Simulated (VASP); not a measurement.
A run of VASP 6.6.1 is set up as follows.

INCAR

```
ALGO     = Fast           # electronic algorithm
EDIFF    = 1E-6           # SCF threshold, eV
ENCUT    = 520            # plane-wave cutoff, eV
GGA      = PE             # functional
ISIF     = 2              # what is computed and relaxed
ISMEAR   = -1             # smearing method
LASPH    = True           # aspherical terms in the spheres
LCHARG   = True           # write CHGCAR
LELF     = True           # ELF
LREAL    = False          # projectors in reciprocal space
LVHAR    = True         
LWAVE    = False          # write WAVECAR
NBANDS   = 9              # bands
NELM     = 100            # most SCF steps
PREC     = Accurate       # precision mode
SIGMA    = 0.02           # smearing width, eV
```

KPOINTS

```
k-points
0
Gamma
  8 8 8
```

The input POSCAR:

```
BeH2
1.0
    0.0000000000      1.9749473526      1.9749473526
    1.9749473526      0.0000000000      1.9749473526
    1.9749473526      1.9749473526      0.0000000000
Be H
1 2
Direct
    0.0000000000      0.0000000000      0.0000000000
    0.2500000000      0.2500000000      0.2500000000
    0.7500000000      0.7500000000      0.7500000000
```

Potentials or basis: VASP PAW PBE potentials, release 64 (Be, H).

The run is started by

```sh
$ cat potpaw_PBE.64/Be/POTCAR potpaw_PBE.64/H/POTCAR > POTCAR
$ mpirun -np 1 vasp_std > vasp.out
```

**Question.** What does it give for the band gap on the k mesh?

**Answer.** None (metal or under the smearing width).

**Question.** What does it give for the pressure?

**Answer.** 0.0 GPa.

Time and hardware: the PBE single point behind this (3 atoms in its input) took 3.9 s of wall time on one MPI rank of Intel Xeon Platinum 8375C (Ice Lake). The host was shared, so the time is rough.
